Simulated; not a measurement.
An input:

```yaml
crystal:
  lattice:
    - [2.820280608, 0.0, 0.0]
    - [-1.410140304, 2.4424346523, 0.0]
    - [0.0, 0.0, 4.732880368]
  atoms:
    - { symbol: Au, position: [0.3333333333, 0.6666666667, 0.25] }
    - { symbol: Au, position: [0.6666666667, 0.3333333333, 0.75] }
hamiltonian:
  xc: rpbe
  pseudopotentials:
    kind: paw
    paw:
      Au: "pseudopotentials/Au.paw"
basis:
  ecutwfc: 420
  fft_grid_basis: typed
kpoints:
  mp_grid: { grid: [14, 14, 7], shift: [0, 0, 0] }
magnetization:
  spin_polarized: false
scf:
  occupations: { method: fermi_dirac, width: 0.1 }
  lower_state_search: "off"
output:
  stress: true
```

Terminal output

```
Engine: dft, x86_64-unknown-linux-gnu
Pseudopotentials: kind: paw
Pseudopotential: Au, paw, valence charge 19, recommended cutoff 420 eV (normal) 
Functional definition: RPBE
  parameter kappa = 0.804
  parameter beta = 0.06672455060314922
  exchange = rpbe_x(kappa = kappa, mu = beta*pi^2/3)
  correlation = pbe_c(beta = beta)
Crystal: 2 atoms, lattice volume = 32.602 Å³
Basis set: ecut = 420 eV, 651 PW (Γ)
Bands: 23, of which v1, the nominal top of the filled ones, is band 19 counted from 1 (18 counted from 0)
Symmetry: 24 space group operations
Space group: P63/mmc (ITA 194), of the structure as read, at distance tolerance 3.2e-5 Å
k-points: 96 of 1372
Non-local potential: Au, projectors of the file, l = 0: 3, l = 1: 2, l = 2: 2, l = 3: 1
PAW form: soft (Blöchl's): semilocal exchange-correlation on the pseudo side does not see the compensation charge
PAW frozen core: Au, regenerated for the run's functional, and the local potential with it (the file was generated under x = pbe(κ = 0.804, μ = 0.2195149727645171), c = pbe(β = 0.06672455060314922))
PAW one-centre angular grid: Au, 590 points (default); XC on 64 Gauss nodes
Initial density: superposition of atomic densities (neutral atoms: chi_scale 0, normalization atom), corrected by the library's trained network
Initial wavefunctions: pseudopotential atomic-orbital guess
Functional: x = rpbe, c = pbe(β = 0.06672455060314922)
SCF iter   1: F=—  HF=-26326.672600 eV  |F-HF|=—  |Δ(HF+E_count)|=         —  Δρ=3.93e-3  dr2=3.46e-3  ethr=1.77e-3  ⟨swp⟩=4.5  Hψ=8257  notcnv=0
SCF iter   2: F=—  HF=-26326.673589 eV  |F-HF|=—  |Δ(HF+E_count)|=   9.89e-4  Δρ=1.89e-3  dr2=6.17e-4  ethr=9.10e-6  ⟨swp⟩=2.3  Hψ=3987  notcnv=0
SCF iter   3: F=—  HF=-26326.673877 eV  |F-HF|=—  |Δ(HF+E_count)|=   2.88e-4  Δρ=4.46e-4  dr2=1.98e-5  ethr=1.62e-6  ⟨swp⟩=2.0  Hψ=3196  notcnv=0
SCF iter   4: F=—  HF=-26326.673907 eV  |F-HF|=—  |Δ(HF+E_count)|=   2.97e-5  Δρ=5.63e-5  dr2=5.63e-7  ethr=5.21e-8  ⟨swp⟩=2.0  Hψ=4001  notcnv=0
iter 5 did not close the SCF: its close was put off for the readings that it lacked (scf_convergence_deferred on its scf_iter line)
SCF iter   5: F=-26326.673907 eV  HF=-26326.673907 eV  |F-HF|=2.11e-8  |Δ(HF+E_count)|=   2.09e-7  Δρ=1.21e-5  dr2=4.52e-8  ethr=1.48e-9  ⟨swp⟩=2.0  Hψ=3271  notcnv=0
SCF iter   6: F=-26326.673907 eV  HF=-26326.673907 eV  |F-HF|=1.56e-10  |Δ(HF+E_count)|=   5.26e-9  Δρ=2.43e-6  dr2=2.01e-9  ethr=1.19e-10  ⟨swp⟩=1.6  Hψ=7311  notcnv=0
SCF 1 converged in 6 iterations: F = -26326.673907 eV  dr2 = 2.01e-9
SCF converged after 6 iterations
Free energy (F): -26326.673907 eV
Harris-Foulkes:  -26326.673907 eV  (|F-HF|=1.56e-10)
Internal energy: -26326.644827 eV  (E = F + TS)
E sigma→0 (E₀):  -26326.659367 eV
Entropy (-TS):   -0.029080 eV (-14.540 meV/atom)
Fermi energy:    22.023074 eV
--- Per-component energies (eV) ---
  E_band       = -369.112597
  E_kinetic    = 1213.010036
  E_local      = -3277.568648  (includes V_loc(G=0)·N_el)
  E_nonlocal   = 147.049006
  E_hartree    = 1411.273939
  E_xc         = -458.021372
  E_vxc        = -552.466372  (∫ρ·V_xc dr)
  E_paw        = -19441.642165  (= ΣΔE_a)
  E_vpaw       = -721.686541  (= ΣTr[D̂ρ^β])
  E_aug_tail   = 0.003044  (compensation charges beyond the density's cutoff)
  E_ewald      = -5920.654258
  E_core_change = -0.094409  (= ΣΔE_core)
  E_smearing   = -0.029080  (= −TS)
  E_closure    = 0.000000  (closes the sum)
  Σ components = -26326.673907   (vs F -26326.673907, Δ=0.00e0)
--- Stress (GPa, compression-positive) ---
       23.094488       0.000000      -0.000000
        0.000000      23.094488      -0.000000
       -0.000000      -0.000000      21.833315
  P = ⅓ Tr σ = 22.6741 GPa (226.741 kbar)
```

Launched by

```sh
dft run input.yaml --threads 2 --pin off --max-ram 5120MiB --backend cpu --events-out ev --progress --plain --runs-dir out
```

On 2 threads of Intel(R) Xeon(R) Platinum 8259CL CPU @ 2.50GHz (Skylake/Cascade Lake) (shared host) this took about 1.7 s of wall time and 3 s of CPU time.
